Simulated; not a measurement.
# MgCd₅O₆ and its competing phases

All numbers below come from DFT PBE, scalar-relativistic, plane waves, PAW. Settings: cutoff 420 eV, Γ-centred meshes spaced at most about 0.3 Å⁻¹, and about 0.25 Å⁻¹ or finer for metals (2π included), Gaussian smearing. No spin polarisation.

The zero of energy is the elements' standard structures at the same level (O₂ as a molecule); no fitted shifts are applied.

These are static total energies at zero pressure.

The competitors are the elements and 14 reference phases of this chemical system (from databases or known types, among them CdO, CdO2, Mg15Cd, Mg2Cd, Mg3Cd, Mg5Cd, Mg7Cd, MgCd), relaxed at the same level; other known phases may be missing.

The candidate was reached from: Mg and Cd ordered on rock salt sites.

```xyz
12
Lattice="3.3030 0.0000 0.0000 -1.6515 2.8605 0.0000 0.0000 0.0000 16.3892" Properties=species:S:1:pos:R:3 pbc="T T T"
Mg    0.0000    0.0000    8.1946
Cd    1.6515    0.9535   10.7750
Cd    0.0000    1.9070    5.6142
Cd    1.6515    0.9535    2.8069
Cd    0.0000    0.0000    0.0000
Cd    0.0000    1.9070   13.5824
O     0.0000    1.9070    9.3286
O     1.6515    0.9535    7.0607
O     0.0000    0.0000    4.2133
O     0.0000    1.9070    1.4042
O     1.6515    0.9535   14.9851
O     0.0000    0.0000   12.1759
```

**Question.** Is it stable, and against what?

**Answer.** Not stable. Its formation energy is -1.259 eV/atom. The lowest competing mixture at this composition is this:

```tsv
phase	space group	source	share of atoms	ΔE_f (eV/atom)
CdO	Fm-3m (No. 225)	textbook type	0.8333	-1.010
MgO	Fm-3m (No. 225)	Materials Project	0.1667	-2.685
```

The mixture lies at -1.289 eV/atom, and the candidate lies 30 meV/atom above it. The candidate matches no cell in the subsets of the Crystallography Open Database and the Materials Project at hand. That margin is within the range where metastable phases are often made. Whether it is a true minimum wasn't tested by phonons.
